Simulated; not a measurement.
Theory: DFT PBE, scalar-relativistic, plane waves, PAW, and for the lanthanide a 4f-in-core norm-conserving potential. All cells share a 660 eV cutoff and Γ-centred k meshes spaced at most about 0.3 Å⁻¹ (2π included). No spin polarisation in the final relaxations.

All energies are static (0 K, no zero-point motion).

Two relaxed structures of PrCl₃:

A.

```yaml
crystal:
  lattice:
    - [3.30213, 1.90649, 3.52197]
    - [-3.30213, 1.90649, 3.52197]
    - [0.00000, -3.81297, 3.52197]
  atoms:
    - { symbol: Pr, position: [0.00000, 0.00000, 0.00000] }
    - { symbol: Cl, position: [0.50000, 0.15398, 0.84602] }
    - { symbol: Cl, position: [0.84602, 0.50000, 0.15398] }
    - { symbol: Cl, position: [0.15398, 0.84602, 0.50000] }
```

B.

```yaml
crystal:
  lattice:
    - [-2.30642, 2.30642, 4.17431]
    - [2.30642, -2.30642, 4.17431]
    - [2.30642, 2.30642, -4.17431]
  atoms:
    - { symbol: Pr, position: [0.00000, 0.00000, 0.00000] }
    - { symbol: Cl, position: [0.75000, 0.25000, 0.50000] }
    - { symbol: Cl, position: [0.25000, 0.75000, 0.50000] }
    - { symbol: Cl, position: [0.50000, 0.50000, 0.00000] }
```

**Question.** Which form is favoured at zero pressure, and by what margin per atom?

**Answer.** A is lower, by 0.30 eV/atom. A has space group R32 (No. 155), 33.3 Å³/atom and a gap of 4.19 eV on its mesh; B has space group I4/mmm (No. 139), 22.2 Å³/atom and a gap of 2.26 eV. Counting Cl atoms around Pr (those within 1.25 times the shortest such distance or 1.15 times the sum of covalent radii, 1.27 where that leaves under three), A has Pr 6 and B has Pr 12. The lower one is the more open, so pressure narrows the difference. Both come from invented guesses.

Kohn–Sham gaps at this level usually fall short of measured ones. Cells relaxed within their symmetry can be saddle points.

The lanthanide is trivalent by construction, without f bands, f moments or other valences.

Of two of the runs behind this (PBE cell relaxation; inputs of 4 atoms), the shorter needed 96 s of wall time and the longer 98 s, on one thread of Intel Xeon at 2.5 GHz (Skylake/Cascade Lake). Launch command: `dft run input.yaml --threads 1 --pin off --max-ram 2560MiB --backend cpu --events-out ev --progress --plain --runs-dir out`. The hosts were shared, so the times are rough. The program was a development build.
